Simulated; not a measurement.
# ThMn2Si2 (ThCr2Si2 type): zero-pressure volume and bulk modulus with BLYP + D3(BJ)

An exercise on one series of results from a longer session: the logs are not shown, and one member is left open.

Computed with an electronic-structure code (DFT BLYP + D3(BJ), scalar-relativistic, plane waves, PAW, unless a step's input says otherwise).

1 further run of the same task is left out (set aside as unsound or not needed).

## The system as given

It takes space group I4/mmm (No. 139, tetragonal). Conventional cell: a = 4.013 Å, b = 4.013 Å, c = 10.533 Å, α = 90.00°, β = 90.00°, γ = 90.00°. Th (site symmetry 4/mmm) has 8 Si at 3.12 Å and 8 Mn at 3.31 Å as nearest neighbours. Mn (site symmetry -4m2) has 4 Si at 2.41 Å as nearest neighbours. Si (site symmetry 4mm) has 4 Mn at 2.41 Å and 1 Si at 2.61 Å and 4 Th at 3.12 Å as nearest neighbours.

Coordinates:

```
Th Mn Si
1.0
    -2.00671    2.00671    5.26633
     2.00671   -2.00671    5.26633
     2.00671    2.00671   -5.26633
Th Mn Si
1 2 2
Direct
  0.00000 0.00000 0.00000
  0.75000 0.25000 0.50000
  0.25000 0.75000 0.50000
  0.37592 0.37592 0.00000
  0.62408 0.62408 0.00000
```

At PBE, an earlier run found -3.43 GPa for this cell of 16.966 Å³/atom (8×8×8 mesh), metallic, moments in the atoms' spheres Mn 1.86; Si -0.06 μB. The cell is stretched at this level.

Set-up of the first run:

The input, input.yaml:

```yaml
crystal:
  lattice:
    - [-2.0067078692, 2.0067078692, 5.2663336323]
    - [2.0067078692, -2.0067078692, 5.2663336323]
    - [2.0067078692, 2.0067078692, -5.2663336323]
  atoms:
    - { symbol: Th, position: [0.0, 0.0, 0.0] }
    - { symbol: Mn, position: [0.75, 0.25, 0.5], spin: 2.04 }
    - { symbol: Mn, position: [0.25, 0.75, 0.5], spin: 2.04 }
    - { symbol: Si, position: [0.3759161831, 0.3759161831, 0.0] }
    - { symbol: Si, position: [0.6240838169, 0.6240838169, 0.0] }
basis:
  ecutwfc: 420
  ecutrho_ratio: 4
kpoints:
  mp_grid: { grid: [8, 8, 8] }
hamiltonian:
  xc: blyp
  dispersion: d3bj
scf:
  occupations: { method: gaussian, width: 0.05 }
output:
  forces: true
  stress: true
  eigenvalues: true
  populations: true
magnetization:
  spin_polarized: true
relax:
  f_tol: 0.02
  max_steps: 40
  cell: { stress_tol: 0.2, fix: [volume] }
checkpoint:
  read: start.run
  write: ck
  compress: false
  write_wavefunctions: false
  write_every: 100000
```

start.run holds the state of a PBE run on this cell.

Launch:

```
$ dft run input.yaml --threads 8 --pin off --max-ram 12288MiB --backend cpu --events-out ev --progress --plain --runs-dir out
```

Steps of the session up to this table: At the given cell; Stepping to 16.187 Å³/atom; Stepping to 16.081 Å³/atom; Volume × 1.02 of the new zero; Volume × 1.04 of the new zero; Volume × 1.06 of the new zero; Volume × 1.08 of the new zero.

One of the session's tables, all rows but one given; the rest of the session is left out.

It belongs to the step «Energy and pressure against volume». 

```
volume (Å³/atom)  energy (meV/atom)  pressure (GPa)
          16.081               0.00           -0.03
          16.403               2.92           -2.77
          16.724              10.93           -5.18
          17.046                  ?               ?
          17.368              40.36           -9.40
```

Q: Estimate the row for volume (Å³/atom) = 17.046 from the others.

Worked estimate for «energy (meV/atom)». A straight line through the neighbours (16.724, 10.93) and (17.368, 40.36) gives 10.93 + (40.36 − 10.93) × (17.046 − 16.724) / (17.368 − 16.724) = 25.65; a parabola fitted to 3 rows on both sides gives 23.42.

**Answer.** energy (meV/atom): 23.52; pressure (GPa): -7.39. In «energy (meV/atom)» the line misses by +2.13 and the parabola by -0.10.

Time and hardware: 8 of the runs behind this (inputs of 5 atoms) took 12 to 21 s of wall time each (median 16 s), on 8 threads of Arm Neoverse V1. Of these: PBE fixed-volume relaxation, 13 s. The hosts were shared, so the times are rough. The program was a development build.
